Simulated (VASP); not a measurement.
# NiO (F-43m) in VASP: a series of runs

One crystal, NiO, is run at these levels: PBE, PBE+U; tasks: single point.

All numbers are computed with VASP 6.6.1; they aren't measurements. Logs are shortened: lines on timing, memory, paths and dates and some standing lists are left out, and cuts for length are marked.

### Step 1. Starting point

Symmetry: F-43m, No. 216, cubic system. The conventional cell has a = 4.567 Å, b = 4.567 Å, c = 4.567 Å, α = 90.00°, β = 90.00°, γ = 90.00°. Around Ni (site symmetry -43m) lie 4 O at 1.98 Å. O (site symmetry -43m) has 4 Ni at 1.98 Å as nearest neighbours.

Measurements of this composition are mostly on another form, of space group No. 225.

### Step 2. Single point, PBE, non-collinear spin, random start

Input file INCAR:

```
  ALGO = Normal
  EDIFF = 1E-7
  ENCUT = 520
  GGA = PE
  ISIF = 2
  ISMEAR = 0
  LASPH = T
  LCHARG = F
  LMAXMIX = 4
  LNONCOLLINEAR = T
  LORBIT = 11
  LREAL = F
  LWAVE = F
  MAGMOM = -0.854 -0.144 0.366 0 0 0
  NBANDS = 28
  NELM = 150
  PREC = Accurate
  SIGMA = 0.05
```

Input file KPOINTS:

```
k-points
0
Gamma
  7 7 7
```

Input file POSCAR:

```
NiO
1.0
    0.0000000000      2.2835484600      2.2835484600
    2.2835484600      0.0000000000      2.2835484600
    2.2835484600      2.2835484600      0.0000000000
Ni O
1 1
Direct
    0.0000000000      0.0000000000      0.0000000000
    0.2500000000      0.2500000000      0.2500000000
```

Potentials or basis: VASP PAW PBE potentials, release 64 (Ni, O).

Run with:

```console
> cat potpaw_PBE.64/Ni/POTCAR potpaw_PBE.64/O/POTCAR > POTCAR
> mpirun -np 1 vasp_ncl > vasp.out
```

OUTCAR:

```text
EDIFF = 1E-7
   ENCUT = 520
   GGA = PE
   ISIF = 2
   ISMEAR = 0
   LASPH = T
   LNONCOLLINEAR = T
   LORBIT = 11
   LREAL = F
   NELM = 150
   PREC = Accurate

 ion  position               nearest neighbor table
   1  0.000  0.000  0.000-   2 1.98   2 1.98   2 1.98   2 1.98
   2  0.250  0.250  0.250-   1 1.98   1 1.98   1 1.98   1 1.98

  LATTYP: Found a face centered cubic cell.
 ALAT       =     4.5670969200

  Lattice vectors:

 A1 = (   0.0000000000,   2.2835484600,   2.2835484600)
 A2 = (   2.2835484600,   0.0000000000,   2.2835484600)
 A3 = (   2.2835484600,   2.2835484600,   0.0000000000)

Analysis of symmetry for initial positions (statically):
=====================================================================
 Subroutine PRICEL returns:
 Original cell was already a primitive cell.

 Routine SETGRP: Setting up the symmetry group for a
 face centered cubic supercell.

 Subroutine GETGRP returns: Found 24 space group operations
 (whereof 24 operations were pure point group operations)
 out of a pool of 48 trial point group operations.

The static configuration has the point symmetry T_d .

Analysis of symmetry for dynamics (positions and initial velocities):
=====================================================================
 Subroutine PRICEL returns:
 Original cell was already a primitive cell.

 Routine SETGRP: Setting up the symmetry group for a
 face centered cubic supercell.

 Subroutine GETGRP returns: Found 24 space group operations
 (whereof 24 operations were pure point group operations)
 out of a pool of 48 trial point group operations.

The dynamic configuration has the point symmetry T_d .

Analysis of structural, dynamic, and magnetic symmetry:
=====================================================================
 Subroutine PRICEL returns:
 Original cell was already a primitive cell.

 Routine SETGRP: Setting up the symmetry group for a
 face centered cubic supercell.

 Subroutine GETGRP returns: Found  1 space group operations
 (whereof  1 operations were pure point group operations)
 out of a pool of 48 trial point group operations.

The overall configuration has the point symmetry C_1 .

 Subroutine INISYM returns: Found  1 space group operations
 (whereof  1 operations are pure point group operations),
 and found     1 'primitive' translations

----------------------------------------------------------------------------------------

                                     Primitive cell

  volume of cell :      23.8156

  direct lattice vectors                    reciprocal lattice vectors
     0.000000000  2.283548460  2.283548460    -0.218957473  0.218957473  0.218957473
     2.283548460  0.000000000  2.283548460     0.218957473 -0.218957473  0.218957473
     2.283548460  2.283548460  0.000000000     0.218957473  0.218957473 -0.218957473

  length of vectors
     3.229425202  3.229425202  3.229425202     0.379245468  0.379245468  0.379245468

  position of ions in fractional coordinates (direct lattice)
     0.000000000  0.000000000  0.000000000
     0.250000000  0.250000000  0.250000000

  ion indices of the primitive-cell ions
   primitive index   ion index
                 1           1
                 2           2

----------------------------------------------------------------------------------------

 KPOINTS: k-points

Automatic generation of k-mesh.
 Grid dimensions read from file:
 generate k-points for:    7    7    7

 Generating k-lattice:

  Cartesian coordinates                     Fractional coordinates (reciprocal lattice)
    -0.031279639  0.031279639  0.031279639     0.142857143  0.000000000  0.000000000
     0.031279639 -0.031279639  0.031279639     0.000000000  0.142857143  0.000000000
     0.031279639  0.031279639 -0.031279639     0.000000000  0.000000000  0.142857143

  Length of vectors
     0.054177924  0.054177924  0.054177924

  Shift w.r.t. Gamma in fractional coordinates (k-lattice)
     0.000000000  0.000000000  0.000000000

 Subroutine IBZKPT returns following result:
 ===========================================

 Found    343 irreducible k-points:

 Following reciprocal coordinates:
            Coordinates               Weight
  0.000000  0.000000  0.000000      1.000000
  0.142857  0.000000  0.000000      1.000000
 -0.142857  0.000000  0.000000      1.000000
  0.000000  0.142857  0.000000      1.000000
  0.000000 -0.142857  0.000000      1.000000
  0.000000  0.000000  0.142857      1.000000
[... 16 lines left out ...]
  0.000000  0.000000 -0.428571      1.000000
  0.428571  0.428571  0.428571      1.000000
 [... further k-points ...]
   k-points           NKPTS =    343   k-points in BZ     NKDIM =    343   number of bands    NBANDS=     28
   number of dos      NEDOS =    301   number of ions     NIONS =      2
   total plane-waves  NPLWV =  13824
   dimension x,y,z NGX =    24 NGY =   24 NGZ =   24
   dimension x,y,z NGXF=    48 NGYF=   48 NGZF=   48
   ions per type =               1   1
   NGX,Y,Z   is equivalent  to a cutoff of  12.35, 12.35, 12.35 a.u.
   NGXF,Y,Z  is equivalent  to a cutoff of  24.71, 24.71, 24.71 a.u.
 SYSTEM =  unknown system
   PREC   = accura    normal or accurate (medium, high low for compatibility)
   ISTART =      0    job   : 0-new  1-cont  2-samecut
   ICHARG =      2    charge: 1-file 2-atom 10-const
   ISPIN  =      1    spin polarized calculation?
   LNONCOLLINEAR =      T non collinear calculations
   LSORBIT =      F    spin-orbit coupling
   LASPH  =      T    aspherical Exc in radial PAW
   ENCUT  =  520.0 eV  38.22 Ry    6.18 a.u.   6.00  6.00  6.00*2*pi/ulx,y,z
   NELM   =    150;   NELMIN=  2; NELMDL= -5     # of ELM steps
   EDIFF  = 0.1E-06   stopping-criterion for ELM
   LREAL  =      F    real-space projection
   EDIFFG = 0.1E-05   stopping-criterion for IOM
   NSW    =      0    number of steps for IOM
   IBRION =     -1    ionic relax: 0-MD 1-quasi-New 2-CG
   NFREE  =      0    steps in history (QN), initial steepest desc. (CG)
   ISIF   =      2    stress and relaxation
   ISYM   =      2    0-nonsym 1-usesym 2-fastsym
   POTIM  = 0.5000    time-step for ionic-motion
   TEBEG  =    0.0;   TEEND  =   0.0 temperature during run
   PSTRESS=    0.0 pullay stress
   NELECT =      16.0000    total number of electrons
   NUPDOWN=      -1.0000    fix difference up-down
   EMIN   =  10.00;   EMAX   =-10.00  energy-range for DOS
   EFERMI =   0.00;   METHOD = LEGACY
   ISMEAR =     0;   SIGMA  =   0.05  broadening in eV -4-tet -1-fermi 0-gaus
   EFERMI_NEDOS =   21; number of points for ismear=-14 and -15
   IALGO  =     38    algorithm
   IMIX   =      4    mixing-type and parameters
     AMIX     =   0.40;   BMIX     =  1.00
     AMIX_MAG =   1.60;   BMIX_MAG =  1.00
  volume/ion in A,a.u.               =      11.91        80.36
  Fermi-wavevector in a.u.,A,eV,Ry     =   1.433820  2.709527 27.971393  2.055839
  Thomas-Fermi vector in A             =   2.553296
   LORBIT       =     11    0 simple, 1 ext, 2 COOP (PROOUT), +10 PAW based schemes
   GGA     = PE    functional components
   LHFCALC =     F    Hartree Fock is set to
   AEXX    =    0.0000 exact exchange contribution
   IVDW    =     0    specifies the selected vdW correction
   LEPSILON=     F    determine dielectric tensor
   LRPA    =     F    only Hartree local field effects (RPA)
 Gauss-broadening in eV      SIGMA  =   0.05
  energy-cutoff  :      520.00
  volume of cell :       23.82
 maximum number of plane-waves:      1308
   NGX = 13   NGY = 13   NGZ = 13

 number of electron      15.9999997 magnetization      -1.8023681     -0.3046694      0.7739081

 Free energy of the ion-electron system (eV)
  ---------------------------------------------------
  ext. energy  EPLUGINS =         0.00000000
  ---------------------------------------------------
  free energy    TOTEN  =       -11.56554970 eV

  energy without entropy =      -11.56317015  energy(sigma->0) =      -11.56435992

 E-fermi :   4.9303     XC(G=0): -10.9233

 val. band max:        4.9108539773   @ k =  -0.1429  -0.2857  -0.4286
 cond. band min:       4.9605367881   @ k =   0.0000   0.0000   0.0000
 fundamental gap:      0.0496828108
 Fermi energy:         4.9302999712

 k-point     1 :       0.0000    0.0000    0.0000
  band No.  band energies     occupation
      1     -14.6009      1.00000
      2     -13.9661      1.00000
      3      -0.7265      1.00000
      4      -0.7242      1.00000
      5      -0.7242      1.00000
      6       0.3276      1.00000
[... 20 lines left out ...]
     27      25.1306      0.00000
     28      25.1307      0.00000

 k-point     2 :       0.1429    0.0000    0.0000
  band No.  band energies     occupation
      1     -14.4958      1.00000
      2     -13.8532      1.00000
      3      -0.9735      1.00000
      4      -0.6602      1.00000
      5      -0.6582      1.00000
      6      -0.0627      1.00000
[... 674 lines left out ...]
 k-point    24 :       0.4286    0.4286    0.4286
  band No.  band energies     occupation
      1     -14.0517      1.00000
      2     -13.3719      1.00000
      3      -1.5316      1.00000
      4      -1.0307      1.00000
      5      -0.4152      1.00000
      6      -0.4151      1.00000
[... 20 lines left out ...]
     27      22.2272      0.00000
     28      22.4360      0.00000

 [... further k-points ...]

------------------------ aborting loop because EDIFF is reached ----------------------------------------

  FORCE on cell =-STRESS in cart. coord.  units (eV):
  Direction    XX          YY          ZZ          XY          YZ          ZX
  --------------------------------------------------------------------------------------
  -------------------------------------------------------------------------------------
  Total       -1.0534792     -1.0534965     -1.0534514      0.0000182      0.0000288      0.0000272
  in kB      -70.8721932    -70.8733569    -70.8703173      0.0012263      0.0019382      0.0018324
  external PRESSURE =     -70.8719558 kB  Pullay stress =       0.0000000 kB

 VOLUME and BASIS-vectors are now :
 -----------------------------------------------------------------------------
  energy-cutoff  :      520.00
  volume of cell :       23.82
      direct lattice vectors                 reciprocal lattice vectors
     0.000000000  2.283548460  2.283548460    -0.218957473  0.218957473  0.218957473
     2.283548460  0.000000000  2.283548460     0.218957473 -0.218957473  0.218957473
     2.283548460  2.283548460  0.000000000     0.218957473  0.218957473 -0.218957473

 POSITION                                       TOTAL-FORCE (eV/Angst)
 -----------------------------------------------------------------------------------
      0.00000      0.00000      0.00000         0.000000     -0.000001     -0.000000
      1.14177      1.14177      1.14177        -0.000000      0.000001      0.000000
 -----------------------------------------------------------------------------------
    total drift:                                0.000232      0.000230      0.000223

  FREE ENERGIE OF THE ION-ELECTRON SYSTEM (eV)
  ---------------------------------------------------
  free  energy   TOTEN  =       -11.5655497035 eV

  energy  without entropy=      -11.5631701462  energy(sigma->0) =      -11.56435992

 total charge

# of ion       s       p       d       tot
------------------------------------------
    1        0.360   0.428   8.207   8.995
    2        1.555   3.392   0.000   4.948
--------------------------------------------------
tot          1.915   3.821   8.207  13.943

 magnetization (x)

# of ion       s       p       d       tot
------------------------------------------
    1       -0.003  -0.033  -1.369  -1.404
    2       -0.015  -0.328   0.000  -0.343
--------------------------------------------------
tot         -0.017  -0.361  -1.369  -1.748

 magnetization (y)

# of ion       s       p       d       tot
------------------------------------------
    1       -0.000  -0.006  -0.231  -0.237
    2       -0.002  -0.056   0.000  -0.058
--------------------------------------------------
tot         -0.003  -0.061  -0.231  -0.295

 magnetization (z)

# of ion       s       p       d       tot
------------------------------------------
    1        0.001   0.014   0.588   0.603
    2        0.006   0.141   0.000   0.147
--------------------------------------------------
tot          0.007   0.155   0.588   0.750
```

Run time: 12 min. Hardware: 1 thread of AMD EPYC 9R45 (Zen 5), shared host; peak memory 0.42 GiB.

Results:

| Property | Result |
| --- | --- |
| Free energy | -11.5655 eV |
| Pressure | -7.1 GPa |
| Band gap on the k mesh | none (metal or under the smearing width) |
| Net moment | 1.99 μB per cell |
| Valence electrons inside the program's atomic spheres | Ni 8.99; O 4.95 |

Moments on the atoms (μB; x, y, z):
```
Ni  -1.40 -0.24  0.60
O   -0.34 -0.06  0.15
```

Caveat: a cell with one magnetic atom can't hold antiferromagnetic order, which such compounds often take; semilocal functionals often make such compounds metallic where correlation or magnetic order opens a gap, which also shifts bond lengths.

### Step 3. Single point, PBE+U

Input file INCAR:

```
ALGO     = Normal         # electronic algorithm
EDIFF    = 1E-7           # SCF threshold, eV
ENCUT    = 520            # plane-wave cutoff, eV
GGA      = PE             # functional
ISIF     = 2              # what is computed and relaxed
ISMEAR   = 0              # smearing method
LASPH    = True           # aspherical terms in the spheres
LCHARG   = False          # write CHGCAR
LDAU     = True           # DFT+U
LDAUJ    = 0 0          
LDAUL    = 2 -1           # shell
LDAUPRINT= 1            
LDAUTYPE = 2            
LDAUU    = 8 0            # U, eV
LMAXMIX  = 4              # l up to which the mixer works
LREAL    = False          # projectors in reciprocal space
LWAVE    = False          # write WAVECAR
NBANDS   = 15             # bands
NELM     = 150            # most SCF steps
PREC     = Accurate       # precision mode
SIGMA    = 0.05           # smearing width, eV
```

KPOINTS is that of step 2.

POSCAR is that of step 2.

Potentials or basis: VASP PAW PBE potentials, release 64 (Ni, O).

Run with:

```console
> cat potpaw_PBE.64/Ni/POTCAR potpaw_PBE.64/O/POTCAR > POTCAR
> mpirun -np 1 vasp_std > vasp.out
```

It took 5.4 s on 1 thread of AMD EPYC 9R45 (Zen 5), shared host; peak memory 0.1 GiB.

Results (log left out):

```yaml
Free_energy: -6.4270 eV
Pressure: -20.0 GPa
Band_gap_on_the_k_mesh: none (metal or under the smearing width)
```

Levels at points of the mesh, in eV from the Fermi level:
| k point | band 5 | band 6 | band 7 | band 8 | band 9 | band 10 |
| --- | --- | --- | --- | --- | --- | --- |
| (0.00, 0.00, 0.00) | -2.95 | -2.95 | 1.16 | 1.16 | 1.16 | 1.70 |

Eigenvalues of the final occupation matrices:
| site | spin | trace | eigenvalues |
| --- | --- | --- | --- |
| site 1 d | 1 | 4.32 | 0.79 0.79 0.79 0.97 0.97 |
| site 1 d | 2 | 4.32 | 0.79 0.79 0.79 0.97 0.97 |

Caveat: the run has no spin polarisation; U without spin polarisation on a metal has little footing. Spin polarisation is off, so any magnetic state and its effect on volume and gap are missing.

[end of part 1 of 2]
